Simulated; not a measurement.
Theory: DFT PBE, scalar-relativistic, plane waves, PAW. All cells share a 420 eV cutoff and Γ-centred k meshes spaced at most about 0.3 Å⁻¹ (about 0.25 or finer for metals, 2π included). No spin polarisation.

All energies are static (0 K, no zero-point motion).

Two forms of Sn₅Ge₂Se were relaxed alike.

A.

```
CELL_PARAMETERS angstrom
-1.87345 3.87461 7.13853
1.87345 -3.87461 7.13853
1.87345 3.87461 -7.13853
ATOMIC_POSITIONS crystal
Sn 0.50000 0.00000 0.50000
Sn 0.11268 0.37321 0.73947
Sn 0.88732 0.62679 0.26053
Sn 0.36626 0.62679 0.73947
Sn 0.63374 0.37321 0.26053
Ge 0.71681 0.21682 0.50000
Ge 0.28319 0.78319 0.50000
Se 0.00000 0.00000 0.00000
```

B.

```
CELL_PARAMETERS angstrom
-3.48184 3.48184 4.35276
3.48184 -3.48184 4.35276
3.48184 3.48184 -4.35276
ATOMIC_POSITIONS crystal
Sn 0.77926 0.28424 0.00000
Sn 0.28424 0.28424 0.50498
Sn 0.77926 0.77926 0.49502
Sn 0.28424 0.77926 0.00000
Sn 0.30595 0.30595 0.00000
Ge 0.71541 0.21541 0.50000
Ge 0.21541 0.71541 0.50000
Se 0.85922 0.85922 0.00000
```

**Question.** Which form is favoured at zero pressure, and by what margin per atom?

**Answer.** B is lower, by 11 meV/atom. A has space group Immm (No. 71), 25.9 Å³/atom and no gap on its mesh; B has space group I4mm (No. 107), 26.4 Å³/atom and no gap. Counting Ge or Se atoms around Sn (for each partner element, those within 1.25 times its shortest distance or 1.15 times the sum of covalent radii, where it is the nearest in units of that sum or under 1.3; the shortest distance is added where it exceeds 1.18 times the sum of covalent radii; a slash parts the counts of unlike sites), A has Sn 2 from 3.1 Å/5 and B has Sn 3/4 from 3.6 Å. Even the lower one lies +0.09 eV/atom against the reference forms of the elements (uncorrected), so neither is stable at this level. Both come from invented guesses. The lowest form computed isn't among them: it has space group R-3m (No. 166), 26.4 Å³/atom and lies 76 meV/atom below the best shown.

For metals, differences of a few meV/atom aren't resolved. The zero gap of Immm, I4mm may come from the functional, which often closes small gaps. Cells relaxed within their symmetry can be saddle points. Some candidate types were left out of the draw beforehand, so a known form may be missing.
